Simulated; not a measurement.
CdSiN2 as one 4-atom ordering (P3m1) on the wurtzite lattice, relaxed with r2SCAN in a plane-wave code. The symmetry is P3m1 (No. 156, trigonal); a = 3.117 Å, c = 5.745 Å in the conventional setting, 12.09 Å³ an atom. Cd is surrounded by 4 N at 2.15–2.29 Å; Si is surrounded by 4 N at 1.62–1.91 Å; N is surrounded by 3 Si at 1.91 Å and 1 Cd at 2.29 Å; N is surrounded by 1 Si at 1.62 Å and 3 Cd at 2.15 Å.

The axes x, y and z are those of this cell:
```xyz
4
Lattice="3.1173 0.0000 0.0000 -1.5587 2.6997 0.0000 0.0000 0.0000 5.7446" Properties=species:S:1:pos:R:3 pbc="T T T"
Cd    0.0000    1.7998    0.0616
Si    1.5587    0.8999    3.0079
N     0.0000    1.7998    2.3549
N     1.5587    0.8999    4.6286
```

Unstrained: The HSE06 gap is direct at Γ: 0.640 eV. Meshes: HSE06 6×6×4. Strains are changes of length per length. After each strain the atoms were relaxed again with r2SCAN within the symmetry that the strain leaves, so tilts or polar shifts that break it weren't tested; points keep the names that they have in the unstrained zone. Values at 0 K without nuclear motion; spin polarisation is off, and the phase may be a hypothetical one.

Task: Apply uniaxial +1.22 % along z, other directions held. How far does the gap move, against the unstrained cell?

Result: HSE06: the gap goes from 0.640 to 0.504 eV (-0.136 eV).

Spin-orbit coupling is left out.

The meshes of the hybrids are coarse, so their gaps aren't converged to the digits shown.

Run times: of two timed runs behind this (HSE06 single point; inputs of 4 atoms), the shorter took 43 s of wall time and the longer 2.8 min, on 2 to 4 threads (processor not recorded). The program was a development build.
